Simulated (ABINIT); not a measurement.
A calculation with ABINIT 10.8.3 (patched build) of TiSe (native input, structure from a POSCAR):

The input run.abi:

```
pp_dirpath "./"
pseudos "Ti.GGA_PBE-JTH.xml, Se.GGA_PBE-JTH.xml"

structure "poscar:POSCAR"
natom 2

ecut 15.0
pawecutdg 30.0
pawxcdev 0

kptopt 1
ngkpt 8 8 8
nshiftk 1
shiftk 0.0 0.0 0.0

ixc 11

nband 13
occopt 3
tsmear 0.00183747

nstep 100
tolvrs 1.0e-9

iomode 3
prtwf 0
prteig 0
prtebands 0
prtden 1
prtvha 1
prtvclmb 1
prtpot 1
```

File POSCAR:

```
TiSe
1.0
    0.0000000000      3.1030036500      3.1030036500
    3.1030036500      0.0000000000      3.1030036500
    3.1030036500      3.1030036500      0.0000000000
Ti Se
1 1
Direct
    0.0000000000      0.0000000000      0.0000000000  Ti
    0.2500000000      0.2500000000      0.2500000000  Se
```

Potentials or basis: JTH PAW PBE v2.0.

The run is started by

```sh
$ abinit run.abi > log 2>&1
```

The cell comes from a database or a generator and needn't be the stable form of this composition.

Problem. Write the same calculation in another form: ASE script, structure from a POSCAR.

Solution. As run:

run.py

```python
import json, os
import numpy as np
from ase.units import GPa
from ase.calculators.abinit import Abinit, AbinitProfile
from ase.io import read

atoms = read('POSCAR')

profile = AbinitProfile(command='abinit', pp_paths=[os.path.abspath('pseudos')])
params = dict(
    pps='pawxml', xc='PBE',
    ecut=408.1708,
    pawecutdg=816.3416,
    pawxcdev=0,
    kptopt=1,
    ngkpt=[8, 8, 8],
    nshiftk=1,
    shiftk=[0.0, 0.0, 0.0],
    ixc=11,
    nband=13,
    occopt=3,
    tsmear=0.05,
    nstep=100,
    tolvrs=1e-09,
    prtwf=0,
    prtden=0,
)

atoms.calc = Abinit(profile=profile, directory='run', **params)
energy = atoms.get_potential_energy()
forces = atoms.get_forces()
stress = atoms.get_stress()
print(f'energy {energy:.6f} eV')
print('forces (eV/A)')
print(np.round(forces, 5))
print('stress (GPa, Voigt, tension positive)', np.round(stress / GPa, 4))
json.dump(dict(energy=energy, forces=forces.tolist(), stress=stress.tolist(), cell=atoms.cell.tolist(), frac=atoms.get_scaled_positions(wrap=False).tolist()), open('results.json', 'w'))
```

The input POSCAR:

```
TiSe
1.0
    0.0000000000      3.1030036500      3.1030036500
    3.1030036500      0.0000000000      3.1030036500
    3.1030036500      3.1030036500      0.0000000000
Ti Se
1 1
Direct
    0.0000000000      0.0000000000      0.0000000000
    0.2500000000      0.2500000000      0.2500000000
```

Potentials or basis: JTH PAW PBE v2.0.

Run with:

```sh
$ python run.py
```

Both were run:

|  | native input, structure from a POSCAR | ASE script, structure from a POSCAR |
| --- | --- | --- |
| Pressure | -9.8 GPa | -9.8 GPa |
| Band gap on the k mesh | none (metal or under the smearing width) | none (metal or under the smearing width) |
| Valence electrons inside the program's atomic spheres | Ti 9.98; Se 3.96 | Ti 9.98; Se 3.96 |

Keys that steer only the numerical path or the files written may differ.

Time and hardware: two timed runs behind this (PBE single point; inputs of 2 atoms) needed 22 s of wall time each, on one thread of Intel Xeon Platinum 8259CL (Skylake/Cascade Lake). The hosts were shared with other jobs, which can slow a run.
